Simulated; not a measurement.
The calculation used an electronic-structure code, DFT PBE, scalar-relativistic, plane waves, PAW. Cutoff 420 eV, Γ-centred meshes of about 0.25 Å⁻¹ or finer for metals and 0.3 Å⁻¹ for insulators (2π included), Gaussian smearing. No spin polarisation.

Relaxed forms of ScAsSe4:

Cell 1.

```cif
data_structure
_symmetry_space_group_name_H-M 'P2/m'
_symmetry_Int_Tables_number 10
_cell_length_a 5.4976
_cell_length_b 3.9513
_cell_length_c 6.9827
_cell_angle_alpha 90.000
_cell_angle_beta 97.590
_cell_angle_gamma 90.000
_cell_volume 150.35
loop_
_atom_site_label
_atom_site_type_symbol
_atom_site_symmetry_multiplicity
_atom_site_Wyckoff_symbol
_atom_site_fract_x
_atom_site_fract_y
_atom_site_fract_z
_atom_site_occupancy
Sc1 Sc 1 h 0.50000 0.50000 0.50000 1
As1 As 1 a 0.00000 0.00000 0.00000 1
Se1 Se 2 m 0.78298 0.00000 0.64497 1
Se2 Se 2 n 0.31667 0.50000 0.88513 1
```

Cell 2.

```cif
data_structure
_symmetry_space_group_name_H-M 'P1'
_symmetry_Int_Tables_number 1
_cell_length_a 3.7927
_cell_length_b 6.4050
_cell_length_c 7.5756
_cell_angle_alpha 108.235
_cell_angle_beta 104.476
_cell_angle_gamma 90.325
_cell_volume 168.53
loop_
_atom_site_label
_atom_site_type_symbol
_atom_site_symmetry_multiplicity
_atom_site_Wyckoff_symbol
_atom_site_fract_x
_atom_site_fract_y
_atom_site_fract_z
_atom_site_occupancy
Sc1 Sc 1 a 0.36579 0.44007 0.70487 1
As1 As 1 a 0.09478 0.54043 0.16168 1
Se1 Se 1 a 0.71551 0.33011 0.40549 1
Se2 Se 1 a 0.94164 0.23400 0.86105 1
Se3 Se 1 a 0.83001 0.70116 0.62837 1
Se4 Se 1 a 0.55228 0.75442 0.07193 1
```

Cell 3.

```cif
data_structure
_symmetry_space_group_name_H-M 'Pm'
_symmetry_Int_Tables_number 6
_cell_length_a 6.8584
_cell_length_b 3.7831
_cell_length_c 7.6068
_cell_angle_alpha 90.000
_cell_angle_beta 107.214
_cell_angle_gamma 90.000
_cell_volume 188.52
loop_
_atom_site_label
_atom_site_type_symbol
_atom_site_symmetry_multiplicity
_atom_site_Wyckoff_symbol
_atom_site_fract_x
_atom_site_fract_y
_atom_site_fract_z
_atom_site_occupancy
Sc1 Sc 1 b 0.52780 0.50000 0.72408 1
As1 As 1 a 0.43178 0.00000 0.07168 1
Se1 Se 1 a 0.38204 0.00000 0.46682 1
Se2 Se 1 b 0.20505 0.50000 0.85584 1
Se3 Se 1 a 0.74511 0.00000 0.62471 1
Se4 Se 1 b 0.70842 0.50000 0.09027 1
```

Question: Order them by Kohn–Sham gap, widest first, and say which is lowest in energy.

Answer: Gaps on the mesh: 0.81 eV for cell 2, 0.45 eV for cell 3, none for cell 1. Lowest in energy is cell 2; cell 1 lies 139 meV/atom higher and cell 3 lies 155 meV/atom higher. The lowest form also has the widest gap. Counting Se atoms around As and Sc (those within 1.25 times the shortest such distance or 1.15 times the sum of covalent radii, 1.27 where that leaves under three; a plus sign parts nearer from farther groups): cell 1 (P2/m, 25.1 Å³/atom) has Sc 4+2, As 6 and Se–Se pairs (shortest 2.40 Å); cell 2 (P1, 28.1 Å³/atom) has Sc 7, As 3 and Se–Se pairs (shortest 2.41 Å); cell 3 (Pm, 31.4 Å³/atom) has Sc 6, As 4+1 and Se–Se pairs (shortest 2.42 Å).

Gaps are read on each cell's k mesh and can be smaller between its points; Kohn–Sham gaps at this level usually fall short of measured ones, and a small gap can close altogether. No dispersion correction is applied, so the spacing and binding between layers, chains or molecules are poorly described (P1, Pm), and this can change margins and order among such cells. The zero gap of P2/m may come from the functional, which often closes small gaps, or the cell may be a true semimetal. Trial moments fell under 0.15 μB along the way in P2/m; another start might hold them. With atoms moved at random, cell 3 (by 155 meV/atom) fell into a lower structure and cell 2 came back. Cell 1 had no clear such test and can be a saddle point. Some structure types and database cells were kept out of the candidates from the start, so a known form may be missing.

Wall time of the runs, where recorded: PBE single point (6 atoms), 25 s on one thread; PBE cell relaxation (3 runs, 6 atoms), 4.4 to 14 min each on one thread; PBE phonon run, 18 min on 3 threads. They ran on Intel Xeon 6975P-C (Granite Rapids). Launch command of the longest: `dft run input.yaml --threads 3 --pin off --max-ram 7680MiB --backend cpu --events-out ev --progress --plain --runs-dir out`. The times give a sense of scale, and aren't a controlled comparison. The hosts were shared, and the program was a development build.
